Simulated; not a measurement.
Computed with DFT PBE, scalar-relativistic, plane waves, PAW. Cutoff 420 eV, Γ-centred meshes of about 0.25 Å⁻¹ or finer for metals and 0.3 Å⁻¹ for insulators (2π included), Gaussian smearing. No spin polarisation.

All energies are static (0 K, no zero-point motion).

Compare these two cells of NbAlF₃, each relaxed at this level.

1.

```
Al Nb F
1.0
     2.33453    1.34784    7.45866
    -2.33453    1.34784    7.45866
     0.00000   -2.69568    7.45866
Al Nb F
2 2 6
Direct
  0.12985 0.12985 0.12985
  0.87014 0.87014 0.87014
  0.33292 0.33292 0.33292
  0.66708 0.66708 0.66708
  0.38828 0.07415 0.74531
  0.07415 0.74531 0.38828
  0.74531 0.38828 0.07415
  0.61172 0.92585 0.25469
  0.92585 0.25469 0.61172
  0.25469 0.61172 0.92585
```

2.

```
Al Nb F
1.0
     4.70724    0.00000    0.00000
    -2.35362    4.07659    0.00000
     0.00000    0.00000   11.01852
Al Nb F
2 2 6
Direct
  0.66667 0.33333 0.00000
  0.33333 0.66667 0.00000
  0.33333 0.66667 0.50000
  0.66667 0.33333 0.50000
  0.63496 0.63496 0.09161
  0.00000 0.63496 0.90839
  0.36504 0.00000 0.09161
  0.36504 0.36504 0.90839
  0.00000 0.36504 0.09161
  0.63496 0.00000 0.90839
```

Question: Which would you expect to be lower, and how large is the difference?

Answer: Cell 1 is lower, by 22 meV/atom. Cell 1 has space group R-3 (No. 148), 14.1 Å³/atom and no gap on its mesh; cell 2 has space group P-31m (No. 162), 21.1 Å³/atom and no gap. Counting F atoms around Al and Nb (those within 1.25 times the shortest such distance or 1.15 times the sum of covalent radii, 1.27 where that leaves under three; a plus sign parts nearer from farther groups; the shortest distance is added where it exceeds 1.18 times the sum of covalent radii), cell 1 has Nb 6, Al 3 and cell 2 has Nb 6+6 from 4.7 Å, Al 6. Both come from trial cells of a structure search.

The k mesh leaves some 4 meV/atom of noise in the energy of each metallic cell. No dispersion correction is applied, so the spacing and binding between layers, chains or molecules are poorly described (R-3, P-31m), and this can change margins and order among such cells. A magnetic state wasn't ruled out in cells without spin, among them P-31m. With atoms moved at random, cell 2 went lower on a coarse mesh, which no converged run confirmed. With atoms moved at random, cell 1 came back.

Of two of the runs behind this (PBE cell relaxation; inputs of 10 atoms), the shorter took 31 s of wall time and the longer 4.6 min, on one thread of AMD EPYC 9R45 (Zen 5). Launch command: `dft run input.yaml --threads 1 --pin off --max-ram 2560MiB --backend cpu --events-out ev --progress --plain --runs-dir out`. The hosts were shared, so the times are rough. The program was a development build.
